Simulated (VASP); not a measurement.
Runs of VASP 6.6.1 on AlGaN2. It takes space group R3m (No. 160, trigonal). Conventional cell: a = 3.135 Å, b = 3.135 Å, c = 15.360 Å, α = 90.00°, β = 90.00°, γ = 120.00°. Al (site symmetry 3m) is surrounded by 4 N at 1.88 to 1.91 Å. Ga (site symmetry 3m) has 4 N at 1.93 to 1.96 Å as nearest neighbours. N (site symmetry 3m) is surrounded by 3 Al at 1.91 Å and 1 Ga at 1.96 Å. N (site symmetry 3m) is surrounded by 1 Al at 1.88 Å and 3 Ga at 1.93 Å. The cell was built by a generator and needn't be a form met in nature.

| task | cell | k mesh | cutoff (eV) | smearing | gap on the mesh (eV) | pressure (GPa) | largest force (eV/Å) |
| --- | --- | --- | --- | --- | --- | --- | --- |
| single point | R3m, 10.9 Å³/atom | 10 × 10 × 10 | 520 | fermi-dirac 0.02 eV | 2.72 | 5.3 | 0.09 |
| relaxation of cell and atoms | relaxed | 10 × 10 × 10 | 600 | fermi-dirac 0.02 eV | 2.52 | 0.0 | - |
| dielectric tensor | R3m, 10.9 Å³/atom | 8 × 8 × 8 | 520 | gaussian 0.01 eV | 2.72 | - | - |
| single point | R3m, 11.21 Å³/atom | 10 × 10 × 10 | 520 | fermi-dirac 0.02 eV | 2.52 | -0.1 | (a) |

Alike in all rows: level PBE; potentials or basis VASP PAW PBE potentials, release 64 (Al, Ga_d, N); no spin polarisation.

Task: Fill in the values left out.

Result: (a) 0.02.

Caveats: the volume moved by over 15 % at a fixed basis, so the end points are rough (some runs).

A k mesh can miss the band edges, and the runs leave out spin-orbit coupling on Ga.

Time and hardware: 4 timed runs behind this (inputs of 4 atoms) needed 3 to 23 min of wall time each, on one MPI rank of Intel Xeon Platinum 8559C (Emerald Rapids). For example: PBE single point (2 runs), 3 to 6.8 min each; PBE cell relaxation, 23 min. Launch command: `mpirun -np 1 vasp_std > vasp.out`. The times give a sense of scale, and aren't a controlled comparison. The hosts were shared with other jobs.
